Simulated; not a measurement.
ScAg2, DFT, PBE, all-electron LAPW, scalar-relativistic, on 1 thread of AMD EPYC 9R45 96-Core Processor (Zen 5) (shared host).

Command: `dft run input.yaml --threads 1 --pin off --max-ram 3072MiB --backend cpu --events-out ev --progress --plain --runs-dir out`

```yaml
crystal:
  lattice:
    - [-1.5581285559, 1.5581285559, 4.0277064215]
    - [1.5581285559, -1.5581285559, 4.0277064215]
    - [1.5581285559, 1.5581285559, -4.0277064215]
  atoms:
    - { symbol: Sc, position: [0.0, 0.0, 0.0] }
    - { symbol: Ag, position: [0.6660675871, 0.6660675871, 0.0] }
    - { symbol: Ag, position: [0.3339324129, 0.3339324129, 0.0] }
kpoints:
  mp_grid: { grid: [14, 14, 14] }
  band_path:
    path:
      - [0.0, 0.0, 0.0]
      - [0.0, 0.0, 0.5]
      - [0.25, 0.25, 0.25]
      - [0.0, 0.5, 0.0]
      - [0.0, 0.0, 0.0]
      - [0.5, 0.5, -0.5]
      - [0.2874137266, 0.7125862734, -0.2874137266]
      - [-0.2874137266, 0.2874137266, 0.2874137266]
      - [0.0, 0.0, 0.0]
    npoints: 6
scf:
  occupations: { method: fermi_dirac, width: 0.05 }
hamiltonian:
  xc: pbe
  pseudopotentials: { kind: all_electron, lapw: { basis_error: 0.001 } }
output:
  forces: true
  stress: true
  eigenvalues: true
  populations: true
```

(1) How large is the problem that the program sets up?

(2) About how long does it take, and how much memory?

Results:

(1) 244 irreducible k-points, 479 plane waves at Γ, 45 bands.

(2) 54 s of wall time for 11 SCF iterations, with a peak of 1.5 GiB. Times on shared machines scatter by tens of per cent.
